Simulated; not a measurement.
**ZrH2 (fluorite): a single-point run**

Wanted: a converged single-point run for ZrH2 (fluorite), and a check of what comes out. The structure is shown as the input types it.

Computed with an electronic-structure code (DFT PBE, scalar-relativistic, plane waves, PAW, unless a step's input says otherwise).

## 1. The system as given

Symmetry: Fm-3m, No. 225, cubic system. Conventional cell: a = 4.809 Å, b = 4.809 Å, c = 4.809 Å, α = 90.00°, β = 90.00°, γ = 90.00°. Around Zr (site symmetry m-3m) lie 8 H at 2.08 Å. H (site symmetry -43m) is surrounded by 4 Zr at 2.08 Å.

Coordinates:

```xyz
3
Lattice="0.0000 2.4043 2.4043 2.4043 0.0000 2.4043 2.4043 2.4043 0.0000" Properties=species:S:1:pos:R:3 pbc="T T T"
Zr    0.0000    0.0000    0.0000
H     1.2021    1.2021    1.2021
H     3.6064    3.6064    3.6064
```

## 2. Running it

Input file input.yaml:

```yaml
crystal:
  lattice:
    - [0.0, 2.4042559114, 2.4042559114]
    - [2.4042559114, 0.0, 2.4042559114]
    - [2.4042559114, 2.4042559114, 0.0]
  atoms:
    - { symbol: Zr, position: [0.0, 0.0, 0.0] }
    - { symbol: H, position: [0.25, 0.25, 0.25] }
    - { symbol: H, position: [0.75, 0.75, 0.75] }
basis:
  ecutwfc: 420
  ecutrho_ratio: 4
kpoints:
  mp_grid: { grid: [12, 12, 12] }
hamiltonian:
  xc: pbe
scf:
  occupations: { method: gaussian, width: 0.05 }
  max_iter: 60
output:
  force: true
  stress: true
```

On the command line:

```bash
$ dft run input.yaml --threads 2 --pin off --max-ram 2662MiB --backend cpu --events-out ev --progress --plain --runs-dir out
```

What it wrote:

```text
Error: YAML parse error: error: line 21 column 3: unknown field `force`, expected one of write_density, write_potential, write_potential_components, volumetric_format, write_bands, fatbands, populations, hubbard, elf, band_densities, bader, dos, optics, efg, charged_corrections, wannier, polarization, topological_invariants, transmission, current_voltage, crpa, pair_interaction, rpa_energy, embedding, core_levels, xc_energy_on_converged_density, boltztrap, local_orbitals, orbitals, eigenstates, states_by_energy, atomic_orbital_hamiltonian, active_space, given_orbital_levels, support_matrices, forces, stress, cutoff_correction, eigenvalues, band_residual_tolerance, publish_guard_bands
  --> <input>:21:3
   |
19 |   max_iter: 60
20 | output:
21 |   force: true
   |   ^ unknown field `force`, expected one of write_density, write_potential, write_potential_components, volumetric_format, write_bands, fatbands, populations, hubbard, elf, band_densities, bader, dos, optics, efg, charged_corrections, wannier, polarization, topological_invariants, transmission, current_voltage, crpa, pair_interaction, rpa_energy, embedding, core_levels, xc_energy_on_converged_density, boltztrap, local_orbitals, orbitals, eigenstates, states_by_energy, atomic_orbital_hamiltonian, active_space, given_orbital_levels, support_matrices, forces, stress, cutoff_correction, eigenvalues, band_residual_tolerance, publish_guard_bands
22 |   stress: true
   |
```

Run time: 0.02 s. Hardware: 2 threads of Arm Neoverse V1, shared host; peak memory 0.022 GiB.

## 3. Diagnosis

Nothing was computed: the input was turned down at the start. Its message: «line 21 column 3: unknown field `force`, expected one of write_density, write_potential, write_potential_components, volumetric_format, ...»

In the input, output.force is true. The parser met a name that isn't among its keywords: a slip in spelling.

The cure: spell the key as the program lists it.

## 4. Again, with the input mended

Besides the cure, the input differs in scf.max_iter, output requests.

Changes to input.yaml since step 2:

```diff
@@ -18,5 +18,5 @@
   occupations: { method: gaussian, width: 0.05 }
-  max_iter: 60
 output:
-  force: true
+  forces: true
   stress: true
+  eigenvalues: true
```

On the command line:

```bash
$ dft run input.yaml --threads 2 --pin off --max-ram 2662MiB --backend cpu --events-out ev --progress --plain --runs-dir out
```

Excerpt of the output:

```text
[...]
Basis set: ecut = 420 eV, 537 PW (Γ), exchange–correlation on 48×48×48 points (8 copies of the dense FFT grid, shifted against one another)
[...]
k-points: 72 of 1728
[...]
SCF iter   1: F=—  HF=-4217.278294 eV  |F-HF|=—  |Δ(HF+E_count)|=         —  Δρ=2.43e-3  dr2=1.58e-3  ethr=1.77e-3  ⟨swp⟩=5.0  Hψ=4195  notcnv=0
preconditioner: auto → none  [metal: Δε(μ)=0.014 eV  Ē_g=7.730 eV  σ=0.050 eV  W_gap=0.16  n_scr=8 (ndim 8)  ℏωp=17.3 eV  f_vac=0.000  D(μ)=1.81/eV (n_scr^D=14)  sad-step TF]
SCF iter   2: F=—  HF=-4217.278287 eV  |F-HF|=—  |Δ(HF+E_count)|=   7.31e-6  Δρ=1.51e-3  dr2=6.92e-4  ethr=1.13e-5  ⟨swp⟩=2.1  Hψ=1559  notcnv=0
[...]
SCF iter   5: F=-4217.278394 eV  HF=-4217.278393 eV  |F-HF|=2.81e-7  |Δ(HF+E_count)|=   2.23e-8  Δρ=3.04e-5  dr2=6.35e-8  ethr=1.25e-8  ⟨swp⟩=2.2  Hψ=1206  notcnv=0
SCF iter   6: F=-4217.278394 eV  HF=-4217.278394 eV  |F-HF|=2.02e-9  |Δ(HF+E_count)|=   2.90e-7  Δρ=2.62e-6  dr2=5.17e-10  ethr=4.53e-10  ⟨swp⟩=2.0  Hψ=2856  notcnv=0
[...]
SCF converged after 6 iterations
Free energy (F): -4217.278394 eV
[...]
E sigma→0 (E₀):  -4217.277258 eV
[...]
Fermi energy:    12.824497 eV
[...]
  P = ⅓ Tr σ = -0.0726 GPa (-0.726 kbar)
[...]
```

Run time: 0.78 s. Hardware: 2 threads of Arm Neoverse V1, shared host; peak memory 0.29 GiB.

## 5. What came out

| quantity | value |
| --- | --- |
| first try | refused |
| cause | a misspelt key |
| second try | converged, 6 SCF cycles |
| energy (zero set by the potentials) | -4217.2784 eV |
| pressure | -0.07 GPa |
| gap on the mesh | none (metal on this mesh) |
| largest force | 0.000 eV/Å |

**Reading.** The mended input goes through in 6 SCF cycles.
